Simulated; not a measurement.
## ReS2: relaxation

input.yaml:

```yaml
crystal:
  lattice:
    - [6.458946, 0.0, 0.0]
    - [-3.072385, 5.556453, 0.0]
    - [-0.205501, -2.014814, 6.145366]
  atoms:
    - { symbol: S, position: [0.36, 0.4875, 0.2228] }
    - { symbol: S, position: [0.64, 0.5125, 0.7772] }
    - { symbol: Re, position: [0.302, 0.3038, 0.4937] }
    - { symbol: Re, position: [0.698, 0.6962, 0.5063] }
    - { symbol: S, position: [0.362, 0.983, 0.222] }
    - { symbol: S, position: [0.638, 0.017, 0.778] }
    - { symbol: S, position: [0.1221, 0.9893, 0.7089] }
    - { symbol: S, position: [0.8779, 0.0107, 0.2911] }
    - { symbol: S, position: [0.1221, 0.4893, 0.7089] }
    - { symbol: S, position: [0.8779, 0.5107, 0.2911] }
    - { symbol: Re, position: [0.3027, 0.7474, 0.4943] }
    - { symbol: Re, position: [0.6973, 0.2526, 0.5057] }
kpoints:
  mp_grid: { grid: [3, 4, 3], shift: [0.0, 0.0, 0.5] }
magnetization:
  spin_polarized: false
scf:
  occupations: { method: fermi_dirac }
  lower_state_search: "off"
hamiltonian:
  pseudopotentials: { kind: paw }
  xc: r2scan
basis:
  ecutwfc: 500
  fft_grid_basis: typed
relax:
  max_steps: 80
  cell: { p_target: 0.0 }
  f_tol: 0.03
output:
  forces: true
  stress: true
  eigenvalues: true
  populations: true
  elf: true
  write_potential: true
  volumetric_format: npy
  dos:
    e_range: [-12, 8]
    de: 0.05
    projected: { site_lists: { Re: [Re], S: [S] } }
  write_density: true
  bader: false
checkpoint:
  read: saved_state
```

Launch command:

```bash
dft run input.yaml --threads 2 --pin off --max-ram 3584MiB --backend cpu --events-out ev --progress --plain --runs-dir out
```

Origin of the cell: a known structure type with other elements, at an estimated volume, so it need not be a known compound.

The smearing width isn't typed, so it takes its default of 0.1 eV.

The saved state is a converged single point of the same cell.

Steps («new basis» is an SCF on plane waves selected anew at the same cell):

| step | ΔF (meV/atom) | max force component (eV/Å) | P (GPa) | volume (Å³) | SCF iterations | step was |
| --- | --- | --- | --- | --- | --- | --- |
| 1 | 0.0 | 2.789 | 1.95 | 220.55 | 7 | accepted |
| 2 | -85.3 | 1.488 | -0.29 | 225.26 | 9 | accepted |
| 3 | -98.5 | 0.240 | 0.25 | 234.07 | 8 | accepted |
| 4 | -100.1 | 0.214 | -0.04 | 233.45 | 8 | accepted |
| 5 | -100.6 | 0.046 | 0.07 | 234.52 | 7 | accepted |
| 6 | -100.6 | 0.016 | -0.05 | 235.58 | 8 | accepted |
| 7 | -100.6 | 0.002 | 0.00 | 235.41 | 7 | accepted |
| 8 | -100.9 | 0.002 | 0.00 | 235.41 | 7 | new basis |

Step 1, with forces in eV/Å:

```xyz
12
Lattice="6.459 0.000 0.000 -3.072 5.556 0.000 -0.206 -2.015 6.145" Properties=species:S:1:pos:R:3:forces:R:3 pbc="T T T" step=1
S     0.782    2.260    1.369    1.258   -0.115   -1.215
S     2.399    1.282    4.776   -1.258    0.115    1.215
Re    0.916    0.693    3.034   -1.289   -2.789   -0.114
Re    2.265    2.848    3.111    1.289    2.789    0.114
S    -0.728    5.015    1.364   -0.453    0.194    1.886
S     3.909   -1.473    4.781    0.453   -0.194   -1.886
S    -2.397    4.069    4.356    0.711    0.097   -0.896
S     5.578   -0.527    1.789   -0.711   -0.097    0.896
S    -0.860    1.290    4.356   -1.014   -0.017    0.956
S     4.041    2.251    1.789    1.014    0.017   -0.956
Re   -0.443    3.157    3.038   -0.456    1.409    1.151
Re    3.624    0.385    3.108    0.456   -1.409   -1.151
```

Step 2, with forces in eV/Å:

```xyz
12
Lattice="6.572 -0.004 -0.010 -3.129 5.560 0.017 -0.218 -2.002 6.163" Properties=species:S:1:pos:R:3:forces:R:3 pbc="T T T" step=2
S     0.908    2.257    1.384    0.260    0.004   -0.056
S     2.317    1.298    4.785   -0.260   -0.004    0.056
Re    0.807    0.634    3.073    1.488    0.863    0.030
Re    2.418    2.920    3.096   -1.488   -0.863   -0.030
S    -0.863    5.016    1.538   -0.176   -0.274    0.086
S     4.088   -1.461    4.631    0.176    0.274   -0.086
S    -2.334    4.068    4.312   -0.101    0.067   -0.285
S     5.558   -0.513    1.858    0.101   -0.067    0.285
S    -0.980    1.307    4.431   -0.198    0.068    0.125
S     4.205    2.248    1.739    0.198   -0.068   -0.125
Re   -0.420    3.160    3.071    0.428    0.234   -0.334
Re    3.645    0.394    3.098   -0.428   -0.234    0.334
```

Step 3, with forces in eV/Å:

```xyz
12
Lattice="6.566 -0.041 -0.026 -3.158 5.583 0.042 -0.221 -1.984 6.398" Properties=species:S:1:pos:R:3:forces:R:3 pbc="T T T" step=3
S     0.907    2.264    1.482    0.066    0.005   -0.029
S     2.280    1.295    4.932   -0.066   -0.005    0.029
Re    0.826    0.663    3.194    0.173    0.007    0.043
Re    2.360    2.895    3.220   -0.173   -0.007   -0.043
S    -0.917    5.024    1.692   -0.069   -0.036   -0.226
S     4.104   -1.466    4.722    0.069    0.036    0.226
S    -2.356    4.095    4.393    0.036   -0.038    0.240
S     5.543   -0.537    2.021   -0.036    0.038   -0.240
S    -0.989    1.335    4.554   -0.020    0.108    0.144
S     4.176    2.224    1.860    0.020   -0.108   -0.144
Re   -0.423    3.181    3.177   -0.201    0.018   -0.120
Re    3.609    0.378    3.237    0.201   -0.018    0.120
```

Step 4, with forces in eV/Å:

```xyz
12
Lattice="6.548 -0.040 -0.167 -3.149 5.573 0.069 -0.355 -2.024 6.432" Properties=species:S:1:pos:R:3:forces:R:3 pbc="T T T" step=4
S     0.807    2.232    1.448    0.077    0.008    0.008
S     2.237    1.277    4.887   -0.077   -0.008   -0.008
Re    0.756    0.639    3.172    0.214    0.034    0.153
Re    2.288    2.870    3.163   -0.214   -0.034   -0.153
S    -1.011    4.986    1.671   -0.048   -0.038   -0.067
S     4.055   -1.477    4.663    0.048    0.038    0.067
S    -2.391    4.075    4.435    0.020   -0.013    0.064
S     5.436   -0.566    1.899   -0.020    0.013   -0.064
S    -1.020    1.326    4.583   -0.058    0.043   -0.014
S     4.064    2.183    1.752    0.058   -0.043    0.014
Re   -0.494    3.154    3.165   -0.079    0.041    0.008
Re    3.539    0.355    3.170    0.079   -0.041   -0.008
```

Step 5, with forces in eV/Å:

```xyz
12
Lattice="6.542 -0.036 -0.175 -3.143 5.562 0.068 -0.364 -2.026 6.482" Properties=species:S:1:pos:R:3:forces:R:3 pbc="T T T" step=5
S     0.803    2.224    1.468    0.004   -0.008   -0.011
S     2.232    1.275    4.907   -0.004    0.008    0.011
Re    0.757    0.636    3.199    0.010    0.016    0.011
Re    2.277    2.863    3.176   -0.010   -0.016   -0.011
S    -1.018    4.970    1.687   -0.022   -0.004   -0.017
S     4.053   -1.471    4.687    0.022    0.004    0.017
S    -2.390    4.064    4.467   -0.021   -0.002    0.012
S     5.425   -0.565    1.908    0.021    0.002   -0.012
S    -1.024    1.325    4.607   -0.017   -0.013    0.007
S     4.059    2.174    1.767    0.017    0.013   -0.007
Re   -0.500    3.150    3.189   -0.007   -0.026   -0.046
Re    3.534    0.349    3.185    0.007    0.026    0.046
```

Step 6, with forces in eV/Å:

```xyz
12
Lattice="6.542 -0.035 -0.167 -3.142 5.560 0.060 -0.356 -2.030 6.513" Properties=species:S:1:pos:R:3:forces:R:3 pbc="T T T" step=6
S     0.810    2.219    1.481    0.003    0.000    0.003
S     2.234    1.276    4.925   -0.003    0.000   -0.003
Re    0.762    0.634    3.216    0.011    0.000    0.007
Re    2.282    2.861    3.191   -0.011    0.000   -0.007
S    -1.012    4.966    1.698    0.007    0.005    0.001
S     4.056   -1.471    4.708   -0.007   -0.005   -0.001
S    -2.388    4.061    4.478    0.006    0.000   -0.002
S     5.432   -0.565    1.929   -0.006    0.000    0.002
S    -1.023    1.323    4.622    0.003    0.009   -0.012
S     4.067    2.172    1.785   -0.003   -0.009    0.012
Re   -0.495    3.146    3.200    0.008    0.015    0.016
Re    3.539    0.349    3.207   -0.008   -0.015   -0.016
```

Step 8, with forces in eV/Å:

```xyz
12
Lattice="6.541 -0.035 -0.165 -3.142 5.560 0.055 -0.354 -2.035 6.511" Properties=species:S:1:pos:R:3:forces:R:3 pbc="T T T" step=8
S     0.811    2.215    1.478    0.000   -0.001   -0.001
S     2.234    1.274    4.923    0.000    0.001    0.001
Re    0.763    0.632    3.213    0.000    0.001    0.000
Re    2.282    2.858    3.187    0.000   -0.001    0.000
S    -1.011    4.963    1.691    0.000   -0.002    0.001
S     4.056   -1.473    4.709    0.000    0.002   -0.001
S    -2.388    4.059    4.472    0.000   -0.001   -0.001
S     5.433   -0.570    1.929    0.000    0.001    0.001
S    -1.022    1.322    4.618    0.000   -0.002   -0.001
S     4.067    2.168    1.783    0.000    0.002    0.001
Re   -0.494    3.144    3.195   -0.001   -0.001    0.001
Re    3.539    0.346    3.205    0.001    0.001   -0.001
```

```yaml
Free_energy_lowered_by: 100.9 meV/atom
Volume_change: 6.74 %
Final_pressure: 0.00 GPa
Relaxation_steps_listed: 8
Formation_energy_elements_under_the_same_functional_gases_as_molecules_uncorrected: -0.671 eV/atom
Gap_on_the_mesh: 1.43 eV
```

Caveats: no spin-orbit coupling, though heavy elements are present; the relaxation held the start's symmetry, so the end may be a saddle point.

It ran for 130 s of wall time on 2 CPU thread(s) of a shared host, from a saved density.
